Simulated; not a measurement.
Recipe of this trial structure of AlCu3N4: species swapped into a database cell of SnTe4Pb3 (P4/mmm, No. 123), with Al on the Sn sites, N on the Te sites and Cu on the Pb sites. The dimensions are guesses.

```yaml
crystal:
  lattice:
    - [3.28660, 0.00000, 0.00000]
    - [0.00000, 3.28660, 0.00000]
    - [0.00000, 0.00000, 9.31381]
  atoms:
    - { symbol: Al, position: [0.00000, 0.00000, 0.00000] }
    - { symbol: Cu, position: [0.50000, 0.50000, 0.75039] }
    - { symbol: Cu, position: [0.00000, 0.00000, 0.50000] }
    - { symbol: Cu, position: [0.50000, 0.50000, 0.24961] }
    - { symbol: N, position: [0.00000, 0.00000, 0.24707] }
    - { symbol: N, position: [0.50000, 0.50000, 0.00000] }
    - { symbol: N, position: [0.00000, 0.00000, 0.75293] }
    - { symbol: N, position: [0.50000, 0.50000, 0.50000] }
```

Method: DFT PBE, scalar-relativistic, plane waves, PAW. Cutoff 420 eV, Gaussian smearing, Γ-centred meshes. Cell and atoms relax first on a coarse mesh, the cell is then made exact in the group found at 0.06 to 0.08 Å, and last on a converged mesh; the steps can't lower the symmetry of their start. Collinear spin, starting moments Cu 1.0 (×3) μB; the moments died out early, so the last step has no spin.

A guess keeps its type if space group and coordination stay and the shape of the cell changes little (axis ratios within about 15 %, angles within 6°); the volume may change.

Problem. Does this structure survive the relaxation?

Solution. It keeps its type. The symmetry stays P4/mmm (No. 123). The volume per atom shrinks by 29.0 %, from 12.6 to 8.9 Å³. The shortest distance goes from 2.30 Å (Al–N) to 2.04 Å (Al–N). The ratio c/a of the conventional cell changes by a factor of 0.99. Counting neighbours within 15 % of an atom's shortest distance, the start has Al 6, Cu 6, N 6 and the end Al 6, Cu 6, N 6.

The last run used a 10×10×4 mesh (in the run's order of axes) for its 8-atom cell and Gaussian smearing of 0.10 eV. A structure relaxed within its symmetry needn't be a true minimum. Another cell of the same search, in Pm-3m, lies 40 meV/atom lower, so this cell isn't the stable form at this level.

Run times: 3 of the runs behind this (PBE cell relaxation; inputs of 8 atoms) took 4.3 to 4.4 min of wall time each, on one thread of AMD EPYC (Zen 3). Launch command: `dft run input.yaml --threads 1 --pin off --max-ram 2560MiB --backend cpu --events-out ev --progress --plain --runs-dir out`. The hosts were shared, so the times are rough. The program was a development build.
